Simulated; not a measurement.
## A plane-wave run on EuCl$_{2}$

input.yaml

```yaml
crystal:
  lattice:
    - [0.0, 3.52462832, 3.52462832]
    - [3.52462832, 0.0, 3.52462832]
    - [3.52462832, 3.52462832, 0.0]
  atoms:
    - { symbol: Eu, position: [0.0, 0.0, 0.0], spin: 7.0 }
    - { symbol: Cl, position: [0.25, 0.25, 0.25] }
    - { symbol: Cl, position: [0.75, 0.75, 0.75] }
kpoints:
  mp_grid: { grid: [6, 6, 6], shift: [0, 0, 0] }
  band_path:
    path:
      - [0.0, 0.0, 0.0]
      - [0.5, 0.0, 0.5]
      - [0.625, 0.25, 0.625]
      - [0.375, 0.375, 0.75]
      - [0.0, 0.0, 0.0]
      - [0.5, 0.5, 0.5]
      - [0.5, 0.25, 0.75]
      - [0.5, 0.0, 0.5]
    npoints: 8
magnetization:
  spin_polarized: true
scf:
  occupations: { method: fermi_dirac }
  lower_state_search: "off"
  max_iter: 200
hamiltonian:
  pseudopotentials: { kind: paw }
  xc: pbe
basis:
  ecutwfc: 420
  fft_grid_basis: typed
output:
  forces: true
  stress: true
  eigenvalues: true
  bader: true
  populations: true
  elf: true
  write_potential: true
  volumetric_format: npy
  dos:
    e_range: [-12, 8]
    de: 0.05
    projected: { site_lists: { Cl: [Cl], Eu: [Eu] } }
checkpoint:
  read: saved_state
```

The saved state is an earlier solution for the same cell, perhaps on another mesh. Magnetic state (reached from a saved solution, and it need not be the lowest): Eu1 up.

Excerpt of what it printed:

```
Magnetization: 7.0000 μB (19.0000 up, 12.0000 down)
Absolute magnetization: 7.0695 μB (∫|ρ↑−ρ↓|, with the PAW one-centre terms)
Spin contamination: 0.0062 ħ² per cell (⟨S²⟩ above its minimum at these occupations)
Per-site moments (μB) at R_I (Å): [(6.8899, 1.2591), (-0.0121, 1.2591), (-0.0121, 1.2591)]
Free energy (F): -10932.6322 eV
Harris-Foulkes:  -10932.6322 eV  (|F-HF|=6.25e-7)
Internal energy: -10932.6312 eV  (E = F + TS)
E sigma→0 (E₀):  -10932.6317 eV
Entropy (-TS):   -0.0010 eV (-0.333 meV/atom)
Fermi energy:    8.4868 eV
--- Per-component energies (eV) ---
  E_band       = -87.4847
  E_kinetic    = 670.0165
  E_local      = -2830.3237  (includes V_loc(G=0)·N_el)
  E_nonlocal   = 541.1847
  E_hartree    = 1100.5464
  E_xc         = -390.5183
  E_vxc        = -445.6440  (∫ρ·V_xc dr)
  E_paw        = -7712.3473  (= ΣΔE_a)
  E_vpaw       = -223.8041  (= ΣTr[D̂ρ^β])
  E_aug_tail   = 0.0002  (compensation charges beyond the density's cutoff)
  E_ewald      = -2311.1897
  E_smearing   = -0.0010  (= −TS)
--- Stress (GPa, compression-positive) ---
       -0.8107       0.0000       0.0000
        0.0000      -0.8107       0.0000
        0.0000       0.0000      -0.8107
  P = ⅓ Tr σ = -0.8107 GPa (-8.107 kbar)
--- Löwdin populations: 3 sites ---
  site symbol       q [e]    m [muB]
     0     Eu     16.3903     7.0226
     1     Cl      7.2808    -0.0161
     2     Cl      7.2808    -0.0161
  spilling = 0.0016 (of n_electrons = 31.0000)
```

Origin: a known structure type with other elements, at an estimated volume, so it need not be a known compound. Caveats: f shells without a U or exact exchange are poorly placed.

Timing: the run behind this (3 atoms in its input) took 24 s (wall time) on one thread (processor not recorded). The program was a development build.
